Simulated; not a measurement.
Input

```yaml
crystal:
  lattice:
    - [0.0, 2.0229622714, 2.0229622714]
    - [2.0229622714, 0.0, 2.0229622714]
    - [2.0229622714, 2.0229622714, 0.0]
  atoms:
    - { symbol: Au, position: [0.0, 0.0, 0.0] }
hamiltonian:
  xc: lda
  pseudopotentials:
    kind: paw_fr
    paw:
      Au: "pseudopotentials/Au.paw"
basis:
  ecutwfc: 420
  fft_grid_basis: typed
kpoints:
  mp_grid: { grid: [13, 13, 13], shift: [0, 0, 0] }
magnetization:
  noncollinear: true
  spin_orbit: true
scf:
  occupations: { method: fermi_dirac, width: 0.1 }
```

Output

```
Warning: the record states the generating functional pbe (its physics header spells it `PBE`), which answers neither for hamiltonian.xc's functional nor for the lda family's — results may be inconsistent (PPs are generated against a specific XC)
Engine: dft, x86_64-unknown-linux-gnu
Pseudopotentials: kind: paw_fr
Pseudopotential: Au, paw_fr, valence charge 19, recommended cutoff 420 eV (normal) 
Functional definition: SPW92
  exchange = slater_x
  correlation = pw_c
non-collinear run that drives no moment, with spin-orbit: no starting moment large enough to seed its density (crystal.atoms[].spin), no starting occupations that ask for one, no magnetisation constraint and no magnetic field, so the semilocal B_xc is pinned to zero
Crystal: 1 atoms, lattice volume = 16.557 Å³
Basis set: ecut = 420 eV, 331 PW (Γ)
Bands: 28, of which v1, the nominal top of the filled ones, is band 19 counted from 1 (18 counted from 0)
Symmetry: 48 space group operations + 48 with time reversal
Magnetic group: BNS 225.117 (UNI 1619), of the structure as read, at distance tolerance 2.5e-5 Å
k-points: 84 of 2197
Projection manifold: j_resolved (fully-relativistic pseudo-atomic orbitals)
Non-local potential: Au, projectors of the file, l = 0: 3, l = 1: 4, l = 2: 4, l = 3: 2
PAW form: soft (Blöchl's): semilocal exchange-correlation on the pseudo side does not see the compensation charge
PAW frozen core: Au, regenerated for the run's functional, and the local potential with it (the file was generated under x = pbe(κ = 0.804, μ = 0.2195149727645171), c = pbe(β = 0.06672455060314922))
PAW one-centre angular grid: Au, 590 points (default); XC on 64 Gauss nodes
Initial density: superposition of atomic densities (chi_scale 0.1, normalization cell)
Initial wavefunctions: pseudopotential atomic-orbital guess
Functional: x = slater, c = lda
SCF iter   1: F=—  HF=-12901.371897 eV  |F-HF|=—  |Δ(HF+E_count)|=         —  Δρ=8.04e-2  dr2=1.14e0  dr2_m=0.00e0 (ungated)  ethr=3.10e-3  |M|=0.00e0 ∫|m|=0.00e0 μB  |m|>n=0.0e0 m-floor=0.0e0 τ_xc=0.0e0  β_m=0.30  ⟨swp⟩=7.3  Hψ=5734  notcnv=0  defer=28
SCF iter   2: F=—  HF=-12901.163350 eV  |F-HF|=—  |Δ(HF+E_count)|=   2.09e-1  Δρ=5.36e-2  dr2=5.04e-1  dr2_m=0.00e0 (ungated)  ethr=3.10e-3  |M|=0.00e0 ∫|m|=0.00e0 μB  |m|>n=0.0e0 m-floor=0.0e0 τ_xc=0.0e0  β_m=0.58  ⟨swp⟩=2.0  Hψ=1737  notcnv=0  defer=226
SCF iter   3: F=—  HF=-12900.993578 eV  |F-HF|=—  |Δ(HF+E_count)|=   1.70e-1  Δρ=7.01e-3  dr2=3.29e-3  dr2_m=0.00e0 (ungated)  ethr=2.65e-3  |M|=0.00e0 ∫|m|=0.00e0 μB  |m|>n=0.0e0 m-floor=0.0e0 τ_xc=0.0e0  β_m=0.76  ⟨swp⟩=2.0  Hψ=1743  notcnv=0  defer=236
SCF iter   4: F=—  HF=-12900.995407 eV  |F-HF|=—  |Δ(HF+E_count)|=   1.83e-3  Δρ=2.76e-4  dr2=4.74e-6  dr2_m=0.00e0 (ungated)  ethr=1.73e-5  |M|=0.00e0 ∫|m|=0.00e0 μB  |m|>n=0.0e0 m-floor=0.0e0 τ_xc=0.0e0  β_m=0.87  ⟨swp⟩=2.4  Hψ=2063  notcnv=0  defer=234
SCF iter   5: F=—  HF=-12900.995419 eV  |F-HF|=—  |Δ(HF+E_count)|=   1.21e-5  Δρ=2.82e-4  dr2=1.16e-5  dr2_m=0.00e0 (ungated)  ethr=5.26e-10  |M|=0.00e0 ∫|m|=0.00e0 μB  |m|>n=0.0e0 m-floor=0.0e0 τ_xc=0.0e0  β_m=0.86  ⟨swp⟩=3.7  Hψ=3271  notcnv=0
SCF iter   6: F=-12900.995415 eV  HF=-12900.995415 eV  |F-HF|=2.22e-8  |Δ(HF+E_count)|=   3.24e-6  Δρ=1.72e-5  dr2=3.69e-8  dr2_m=0.00e0 (ungated)  ethr=5.26e-10  |M|=0.00e0 ∫|m|=0.00e0 μB  |m|>n=0.0e0 m-floor=0.0e0 τ_xc=0.0e0  ⟨swp⟩=1.0  Hψ=3382  notcnv=0
SCF 1 converged in 6 iterations: F = -12900.995415 eV  dr2 = 3.69e-8
SCF converged after 6 iterations
Magnetization: |M| = 0.0000 μB,  M = (+0.0000, +0.0000, +0.0000) μB
Absolute magnetization: 0.0000 μB (∫|m|)
  site 0: m = (+0.0000, +0.0000, +0.0000) μB, |m| = 0.0000 μB  (R = 1.18 Å)
Free energy (F): -12900.995415 eV
Harris-Foulkes:  -12900.995415 eV  (|F-HF|=2.22e-8)
Internal energy: -12900.987750 eV  (E = F + TS)
E sigma→0 (E₀):  -12900.991583 eV
Entropy (-TS):   -0.007665 eV (-7.665 meV/atom)
Fermi energy:    21.196522 eV
--- Per-component energies (eV) ---
  E_band       = -208.080128
  E_kinetic    = 605.311224
  E_local      = -1659.799447  (includes V_loc(G=0)·N_el)
  E_nonlocal   = 67.863484
  E_hartree    = 707.647504
  E_xc         = -227.371066
  E_vxc        = -275.877031  (∫ρ·V_xc dr)
  E_paw        = -9449.818370  (= ΣΔE_a)
  E_vpaw       = -360.884783  (= ΣTr[D̂ρ^β])
  E_aug_tail   = 0.001267  (compensation charges beyond the density's cutoff)
  E_ewald      = -2945.354019
  E_core_change = 0.531673  (= ΣΔE_core)
  E_smearing   = -0.007665  (= −TS)
  E_closure    = 0.000000  (closes the sum)
  Σ components = -12900.995415   (vs F -12900.995415, Δ=0.00e0)
```

Time and hardware: the run behind this took 6.7 s (wall time) on one thread (processor not recorded). The program was a development build.
